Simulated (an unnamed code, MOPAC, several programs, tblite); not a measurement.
Energy against volume for ZnO, 4H polytype, at fixed shape and fractional coordinates, computed by several methods (PBE and r2SCAN, where shown, with plane waves in the unnamed code); the cell shown is that of r2SCAN. With free coordinates or axes held, a curve is too stiff, and on another method's shape its minimum isn't the method's own volume. Space group P6_3mc (No. 186), hexagonal; a = 3.226 Å, c = 10.473 Å in the conventional setting, 11.80 Å³ an atom. Zn is surrounded by 4 O at 1.97–1.98 Å; Zn is surrounded by 4 O at 1.97 Å; O is surrounded by 4 Zn at 1.97–1.98 Å; O is surrounded by 4 Zn at 1.97 Å. Values at 0 K without nuclear motion; spin polarisation is off, and the phase may be a hypothetical one. Energies count from each curve's lowest point; fits are third-order Birch-Murnaghan.

```cif
data_structure
_symmetry_space_group_name_H-M 'P6_3mc'
_symmetry_Int_Tables_number 186
_cell_length_a 3.2265
_cell_length_b 3.2265
_cell_length_c 10.4726
_cell_angle_alpha 90.000
_cell_angle_beta 90.000
_cell_angle_gamma 120.000
_cell_volume 94.42
loop_
_atom_site_label
_atom_site_type_symbol
_atom_site_symmetry_multiplicity
_atom_site_Wyckoff_symbol
_atom_site_fract_x
_atom_site_fract_y
_atom_site_fract_z
_atom_site_occupancy
Zn1 Zn 2 a 0.00000 0.00000 0.99938 1
Zn2 Zn 2 b 0.33333 0.66667 0.24956 1
O1 O 2 a 0.00000 0.00000 0.18815 1
O2 O 2 b 0.33333 0.66667 0.43790 1
```

GFN2-xTB (tblite), on the shape of the cell shown, as a cluster of 72 atoms at the zone centre:
```
V (Å³/atom)  E (meV/atom)
     10.386          0.00
     11.094         12.16
     11.802         42.60
     12.510         86.58
     13.218        140.42
```
This method gives a far smaller gap than DFT, or none.
The lowest point is an end point, so the minimum isn't bracketed.

PBE, on the shape of its own relaxed cell:
```tsv
V (Å³/atom)	E (meV/atom)
11.579	19.93
11.949	4.76
12.318	0.00
12.688	4.25
13.058	16.11
```
V₀ = 12.32 Å³ an atom and B₀ = 129 GPa.

r2SCAN, on the shape of its own relaxed cell:
```csv
V (Å³/atom),E (meV/atom)
11.094,22.23
11.448,5.25
11.802,0.00
12.156,4.72
12.510,17.93
```
V₀ = 11.80 Å³ an atom and B₀ = 150 GPa.

GFN1-xTB (tblite), on the shape of the cell shown, as a cluster of 72 atoms at the zone centre:
```tsv
V (Å³/atom)	E (meV/atom)
10.386	401.90
11.094	245.71
11.802	133.45
12.510	53.93
13.218	0.00
```
This method gives a far smaller gap than DFT, or none.
The lowest point is an end point, so the minimum isn't bracketed.

PM7 (MOPAC), on the shape of the cell shown, as a cluster of 72 atoms at the zone centre:
```tsv
V (Å³/atom)	E (meV/atom)
10.386	305.86
11.094	101.23
11.802	12.47
12.510	0.00
13.218	42.39
```
The points scatter about a smooth fit, a numerical artefact, so no fit is quoted.

Wall time of the runs, where recorded: PBE single point in the unnamed code (5 runs, 8 atoms), 5.1 to 5.6 s each on 2 threads; r2SCAN single point in the unnamed code (5 runs, 8 atoms), 10 to 15 s each on 2 threads. They ran on Arm Neoverse V1. Each time covers all that its run computed. The hosts were shared with other jobs. The unnamed code was a development build.
